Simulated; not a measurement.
Cu Kα1 powder pattern (kinematic, no thermal factors).
| 2θ (°) | relative intensity |
| --- | --- |
| 11.71 | 6 |
| 23.55 | 2 |
| 25.72 | 6 |
| 30.77 | 100 |
| 35.66 | 5 |
| 35.68 | 11 |
| 37.68 | 2 |
| 39.11 | 1 |
| 43.20 | 3 |
| 49.39 | 2 |
| 51.33 | 43 |
| 51.35 | 22 |
| 58.30 | 1 |
| 61.03 | 13 |
| 61.07 | 27 |
| 64.08 | 5 |
| 74.01 | 1 |
| 75.52 | 3 |
| 75.58 | 6 |
| 83.75 | 11 |
| 83.78 | 5 |
| 86.42 | 3 |
| 86.47 | 3 |
| 86.48 | 3 |

The pattern is computed from a structure relaxed with the program, DFT PBE, scalar-relativistic, plane waves, PAW. No spin polarisation. Its elements are O, Ti, Zr.

Task: Give the structure.

Result: Zr$_{2}$TiO$_{6}$.
Space group I4/mmm (No. 139). a = 3.556 Å, b = 3.556 Å, c = 15.096 Å, α = 90.00°, β = 90.00°, γ = 90.00°
```
atom  site  symmetry       x       y       z
  Zr    4e       4mm  0.0000  0.0000  0.3354
  Ti    2a     4/mmm  0.0000  0.0000  0.0000
   O    8g      2mm. 0.0000  0.5000  0.4205
   O    4d      -4m2  0.5000  0.0000  0.2500
```

A pattern alone doesn't exclude other cells with like lines; this is the one computed.

Another cell of Zr2TiO6 relaxed alike, in C2, lies 27 meV/atom lower, so this cell isn't the stable form at this level.

The structure comes from a generated guess; another structure or a mixture of phases may lie lower.

Wall times with 9 atoms in the input, where recorded: PBE cell relaxation (2 runs), 65 s to 5.2 min each; PBE single point, 3.2 min. They ran on one thread of Arm Neoverse V2. The times give a sense of scale, and aren't a controlled comparison. The hosts were shared, and the program was a development build.
